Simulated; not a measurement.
## Notes on CaGa

```
CELL_PARAMETERS angstrom
4.57442 -0.05126 -0.04266
2.34747 -5.40417 0.01528
0.03736 0.02727 -4.06291
ATOMIC_POSITIONS crystal
Ga 0.34336 0.21070 0.78878
Ga 0.52212 0.87717 0.23918
Ca 0.12711 0.74101 0.72263
Ca 0.83189 0.29897 0.30107
```

Level: PBE, no spin polarisation; 420 eV; 4×4×5 (shifted by 0.5, 0.5, 0 steps) mesh; fermi-dirac occupations (width 0.1 eV); the program, fixed geometry.

What happens at the Fermi level?

It is a metal, with about 2.8 states/eV a cell as the mean within 0.25 eV of the Fermi level, mostly Ga p (77 %).

What is the formation energy?

-0.38 eV an atom against the elements' usual phases (free molecules for gases, crystals otherwise, with no correction for O₂ or N₂), so it is bound against them; other compounds may still compete. Relaxing would lower it.

Give the Bader charges.

Bader charges in e: Ca +1.24, Ga -1.24. In the mean Ca gives up most and Ga takes most.

Which atom feels the largest force, and which way?

The largest is on Ga1: 1.06 eV/Å, components (0.46, 0.96, 0.04). It makes 52° with the line to a nearest neighbour, Ga2 at 2.58 Å.

Describe some of the short contacts.

Ga–Ga at 2.58 Å: least valence density 0.31 e/Å³ and ELF 0.49 there. Ga–Ca at 2.88 Å: least valence density 0.17 e/Å³ and ELF 0.14 there. Ca–Ca at 3.48 Å: least valence density 0.06 e/Å³ and ELF 0.09 there. These are pseudo-fields; inside the PAW spheres they differ from the all-electron ones.

Is the cell too large or too small?

The pressure is 3.5 GPa (compression positive), so with the atoms held at these fractions the cell would first expand; the forces are large, so a full relaxation may end otherwise. The principal stresses 0.6, 3.7, 6.3 GPa differ, so its shape would change too.

Origin: a known structure type with other elements, at an estimated volume, so it need not be a known compound. Caveats: the k mesh is coarse if the cell is a metal.

Time and hardware: the run behind this (4 atoms in its input) took 53 s on one thread (processor not recorded). The program was a development build.
